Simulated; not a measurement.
The calculation used DFT PBE, scalar-relativistic, plane waves, PAW. All cells share a 420 eV cutoff and Γ-centred k meshes spaced at most about 0.3 Å⁻¹ (about 0.25 or finer for metals, 2π included). No spin polarisation.

All energies are static (0 K, no zero-point motion).

Two relaxed structures of BiSbS4:

A.

```cif
data_structure
_symmetry_space_group_name_H-M 'P-3m1'
_symmetry_Int_Tables_number 164
_cell_length_a 3.8176
_cell_length_b 3.8176
_cell_length_c 12.9805
_cell_angle_alpha 90.000
_cell_angle_beta 90.000
_cell_angle_gamma 120.000
_cell_volume 163.83
loop_
_atom_site_label
_atom_site_type_symbol
_atom_site_symmetry_multiplicity
_atom_site_Wyckoff_symbol
_atom_site_fract_x
_atom_site_fract_y
_atom_site_fract_z
_atom_site_occupancy
Sb1 Sb 1 b 0.00000 0.00000 0.50000 1
Bi1 Bi 1 a 0.00000 0.00000 0.00000 1
S1 S 2 d 0.66667 0.33333 0.61667 1
S2 S 2 d 0.66667 0.33333 0.12660 1
```

B.

```cif
data_structure
_symmetry_space_group_name_H-M 'P2/m'
_symmetry_Int_Tables_number 10
_cell_length_a 6.7218
_cell_length_b 3.8163
_cell_length_c 6.8156
_cell_angle_alpha 90.000
_cell_angle_beta 92.097
_cell_angle_gamma 90.000
_cell_volume 174.72
loop_
_atom_site_label
_atom_site_type_symbol
_atom_site_symmetry_multiplicity
_atom_site_Wyckoff_symbol
_atom_site_fract_x
_atom_site_fract_y
_atom_site_fract_z
_atom_site_occupancy
Sb1 Sb 1 f 0.00000 0.50000 0.50000 1
Bi1 Bi 1 a 0.00000 0.00000 0.00000 1
S1 S 2 m 0.77699 0.00000 0.63611 1
S2 S 2 n 0.22733 0.50000 0.79983 1
```

Task: Which arrangement of the elements on these sites is preferred, and by what margin?

Result: B is lower, by 66 meV/atom. The two share one framework of sites and differ in which element sits where. A has Sb and Bi ordered on cadmium iodide sites, space group P-3m1 (No. 164), 27.3 Å³/atom and no gap on its mesh; B has Sb and Bi ordered on cadmium iodide sites, space group P2/m (No. 10), 29.1 Å³/atom and no gap. Counting S atoms around Bi and Sb (those within 1.25 times the shortest such distance or 1.15 times the sum of covalent radii, 1.27 where that leaves under three), A and B both have Bi 6, Sb 6. Both come from invented guesses.

Weakly bound directions are ill-defined at this level, which has no dispersion term (P-3m1, P2/m), and this can change margins and order among such cells. Spin–orbit coupling, which can matter for Bi and Sb, is left out. The zero gap of P-3m1, P2/m may come from the functional, which often closes small gaps. Cells relaxed within their symmetry can be saddle points.
